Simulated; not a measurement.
Computed with DFT PBE, scalar-relativistic, plane waves, PAW. Cutoff 420 eV, Γ-centred meshes of about 0.25 Å⁻¹ or finer for metals and 0.3 Å⁻¹ for insulators (2π included), Gaussian smearing. No spin polarisation.

All energies are static (0 K, no zero-point motion).

Two relaxed structures of Ga₂Sn₂O₃:

A.

```xyz
7
Lattice="3.9234 0.0000 0.0000 0.0000 3.9234 0.0000 0.0000 0.0000 9.0755" Properties=species:S:1:pos:R:3 pbc="T T T"
Ga    0.0000    0.0000    4.8759
Ga    1.9617    1.9617    8.2820
Sn    1.9617    1.9617    2.9913
Sn    0.0000    0.0000    7.5804
O     1.9617    0.0000    3.8840
O     0.0000    1.9617    3.8840
O     1.9617    1.9617    1.0703
```

B.

```xyz
7
Lattice="1.5540 0.8972 14.4532 -1.5540 0.8972 14.4532 0.0000 -1.7944 14.4532" Properties=species:S:1:pos:R:3 pbc="T T T"
Ga    0.0000    0.0000   30.3077
Ga    0.0000    0.0000   13.0520
Sn    0.0000    0.0000    5.8276
Sn    0.0000    0.0000   37.5322
O     0.0000    0.0000   16.5774
O     0.0000    0.0000   26.7824
O     0.0000    0.0000    0.0000
```

Question: Which is lower in energy, and by how much?

Answer: B is lower, by 189 meV/atom. A has space group P4mm (No. 99), 20.0 Å³/atom and no gap on its mesh; B has space group R-3m (No. 166), 17.3 Å³/atom and no gap. Counting O atoms around Ga and Sn (those within 1.25 times the shortest such distance or 1.15 times the sum of covalent radii, 1.27 where that leaves under three; a plus sign parts nearer from farther groups; the shortest distance is added where it exceeds 1.18 times the sum of covalent radii; a slash parts the counts of unlike sites), A has Ga 1/4, Sn 1+4/4+4 from 3.8 Å and B has Ga 3+3, Sn 3 from 4.1 Å. In A, Ga on its first site is surrounded by 4 O at 2.20 Å and 1 Sn at 2.70 Å; Sn on its first site has 1 O at 1.92 Å and 4 O at 2.16 Å; O on a site of symmetry 2mm has 2 Sn at 2.16 Å and 2 Ga at 2.20 Å; 3 more sites not described. In B, around Ga lie 3 O at 1.93 Å and 3 O at 2.28 Å; around Sn lie 6 Sn at 3.11 Å and 3 Sn at 3.32 Å; around O on a site of symmetry 3m lie 3 Ga at 1.93 Å; 1 more site not described. Both come from trial cells of a structure search.

Weakly bound directions are ill-defined at this level, which has no dispersion term (R-3m), and this can change margins and order among such cells. Cells relaxed within their symmetry can be saddle points.

Cost: of two of the runs behind this (PBE cell relaxation; inputs of 7 atoms), the shorter took 3.2 min of wall time and the longer 7.7 min, on one thread of Arm Neoverse V2. Launch command: `dft run input.yaml --threads 1 --pin off --max-ram 2560MiB --backend cpu --events-out ev --progress --plain --runs-dir out`. The hosts were shared with other jobs. The program was a development build.
